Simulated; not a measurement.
**Gaps and volumes of ordered (Al,Sc)N (wurtzite)**

Small ordered supercells, each relaxed with r2SCAN; x is the share of Sc. They stand for particular orderings, not for the random alloy. All cells are spin-unpolarised, without nuclear motion, and some may be hypothetical.

- ScAl3N4 (Pm, 8 atoms): space group Pm (No. 6), monoclinic; conventional cell a = 5.043 Å, b = 3.202 Å, c = 5.608 Å, β = 90.3°, 11.32 Å³ an atom. Around Al lie 4 N at 1.90–1.94 Å; around Al lie 4 N at 1.87–1.94 Å; around Al lie 4 N at 1.85–1.92 Å; around Sc lie 4 N at 2.01–2.14 Å; around N lie 3 Al at 1.90 Å and 1 Sc at 2.07 Å; around N lie 2 Al at 1.85–1.87 Å and 2 Sc at 2.01 Å; around N lie 4 Al at 1.92–1.94 Å; around N lie 3 Al at 1.93–1.94 Å and 1 Sc at 2.14 Å.
- ScAlN2 (P3m1, 8 atoms): the symmetry is P3m1 (No. 156, trigonal); conventional cell a = 3.304 Å, c = 10.442 Å, 12.34 Å³ an atom. Around Al lie 4 N at 1.89–1.98 Å; around Sc lie 4 N at 2.02–2.13 Å; around Al lie 4 N at 1.88–1.97 Å; around Sc lie 4 N at 2.04–2.15 Å; around N lie 4 Al at 1.89–1.97 Å; around N lie 4 Sc at 2.04–2.13 Å; around N lie 1 Al at 1.88 Å and 3 Sc at 2.02 Å; around N lie 3 Al at 1.98 Å and 1 Sc at 2.15 Å.
- ScAlN2 (Pmc2_1, 8 atoms): the symmetry is Pmc2_1 (No. 26, orthorhombic); conventional cell a = 3.323 Å, b = 5.904 Å, c = 4.951 Å, 12.14 Å³ an atom. Al has 4 N at 1.87–1.95 Å; Sc has 4 N at 2.05–2.16 Å; N has 2 Al at 1.87–1.88 Å and 2 Sc at 2.05 Å; N has 2 Al at 1.95 Å and 2 Sc at 2.14–2.16 Å.
- Sc3AlN4 (P-6m2, 8 atoms, coordination lost): the symmetry is P-6m2 (No. 187, hexagonal); a = 3.638 Å, c = 8.769 Å in the conventional setting, 12.56 Å³ an atom. Around Al lie 5 N at 2.08–2.10 Å; around Sc lie 5 N at 2.10–2.30 Å; around Sc lie 5 N at 2.10–2.27 Å; around N lie 1 Al at 2.08 Å and 4 Sc at 2.10–2.30 Å; around N lie 5 Sc at 2.10–2.27 Å; around N lie 3 Al at 2.10 Å and 2 Sc at 2.11 Å.
- Sc3AlN4 (Imm2, 8 atoms, coordination lost): the symmetry is Imm2 (No. 44, orthorhombic); a = 3.580 Å, b = 8.857 Å, c = 6.318 Å in the conventional setting, 12.52 Å³ an atom. Around Al lie 5 N at 1.94–2.21 Å; around Sc lie 5 N at 2.08–2.26 Å; around N lie 4 Sc at 2.08–2.22 Å and 1 Al at 2.21 Å; around N lie 1 Al at 1.94 Å and 4 Sc at 2.12–2.26 Å; around Sc lie 5 N at 2.12–2.26 Å; around N lie 2 Al at 2.04 Å and 3 Sc at 2.18–2.26 Å.

d is direct, i indirect.
```csv
cell,x,volume (Å³/atom),"gap, PBE (eV)","gap, r2SCAN (eV)","gap, HSE06 (eV)"
"ScAl3N4 (Pm, 8 atoms)",0.250,11.32,3.60 i (E → Γ),4.15 i (E → Γ),–
"ScAlN2 (P3m1, 8 atoms)",0.500,12.34,3.12 d (K),3.50 d (K),4.39 i (K → H)
"ScAlN2 (Pmc2_1, 8 atoms)",0.500,12.14,2.97 d (S),3.42 d (S),4.23 i (S → Γ)
"Sc3AlN4 (P-6m2, 8 atoms, coordination lost)",0.750,12.56,1.00 i (Γ → K),1.38 i (Γ → K),2.14 i (Γ → K)
"Sc3AlN4 (Imm2, 8 atoms, coordination lost)",0.750,12.52,0.89 i (Γ → X–F₀ (0.80)),"1.27 i (Γ → (0.331, -1/3, 0.003))","2.01 i (Γ → (0.331, -1/3, 0.003))"
```

Question: Which of the orderings at x = 0.500 has the lowest r2SCAN energy?

Answer: ScAlN2 (Pmc2_1, 8 atoms); above it ScAlN2 (P3m1, 8 atoms) by 43 meV an atom.

Question: Which of the orderings at x = 0.750 has the lowest r2SCAN energy?

Answer: Sc3AlN4 (Imm2, 8 atoms, coordination lost); above it Sc3AlN4 (P-6m2, 8 atoms, coordination lost) by 9 meV an atom.

Where an edge lies off the special points, it is a point of the mesh or the k point where a search put PBE's edge or least direct gap, reused for the other functionals, whose own edges may lie a little apart.

Coordinates of k points refer to the reciprocal vectors of the primitive cell of the runs.

The meshes of the hybrids are coarse, so their gaps aren't converged to the digits shown.

Wall-clock times with 8 atoms in the input: PBE band structure (5 runs), 5.6 to 18 s each on 2 to 4 threads; r2SCAN single point (5 runs), 7 to 34 s each on 2 to 4 threads; PBE relaxation (5 runs), 24 s to 3.4 min each on 2 to 4 threads; r2SCAN relaxation (5 runs), 28 s to 2 min each on 2 to 4 threads; HSE06 single point (4 runs), 58 s to 2.4 min each on 4 threads. They ran on various AMD EPYC, Arm Neoverse and Intel Xeon processors. Launch command of the longest: `dft run input.yaml --threads 4 --pin off --max-ram 6451MiB --backend cpu --events-out ev --progress --plain --runs-dir out`. The times give a sense of scale, and aren't a controlled comparison. The hosts were shared, and the program was a development build.
